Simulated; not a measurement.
## Two states of CrBrO

```yaml
crystal:
  lattice:
    - [3.96442, 0.02897, -0.14491]
    - [0.02424, 3.27341, 0.02248]
    - [-0.31360, 0.05814, 8.27276]
  atoms:
    - { symbol: Cr, position: [0.22575, 0.25809, 0.09447] }
    - { symbol: Cr, position: [0.73743, 0.75521, 0.89473] }
    - { symbol: O, position: [0.27034, 0.73064, 0.95424] }
    - { symbol: O, position: [0.76489, 0.21367, 0.03580] }
    - { symbol: Br, position: [0.25172, 0.73643, 0.33018] }
    - { symbol: Br, position: [0.77180, 0.22700, 0.68822] }
```

Level: PBE, with U_eff = 1.41 eV on Cr d (all-electron-ortho-atomic projectors); 420 eV; 5×6×2 (shifted by 0, 0.5, 0 steps) mesh; fermi-dirac occupations (width 0.1 eV); the program, fixed geometry.

State A: Cr1 up, Cr2 up (collinear spin). State B: Cr1 up, Cr2 down (collinear spin).

Q: Which state is lower, and how do they differ?

A: State B is lower by 2.5 meV an atom at zero smearing.

```
state  free energy (meV/atom)  largest moment in a small sphere (μB)  net moment (μB/cell)  gap on mesh (eV)  pressure (GPa)  largest force (eV/Å)
    A                     2.4                                   2.36                  6.00              0.89             4.9                  2.58
    B                     0.0                                   2.31                  0.00              1.37             4.5                  2.27
```

Origin: a strained cell with displaced atoms, so it need not be a known compound. Caveats: an odd or shifted mesh can miss the band edges, so this level's true gap may be smaller; atoms or cell far from equilibrium.

Run times: of two timed runs behind this (inputs of 6 atoms), the shorter needed 99 s of wall time and the longer 1.7 min, on one thread of Arm Neoverse V1. Launch command: `dft run input.yaml --threads 1 --pin off --max-ram 2560MiB --backend cpu --events-out ev --progress --plain --runs-dir out`. The hosts were shared with other jobs. The program was a development build.
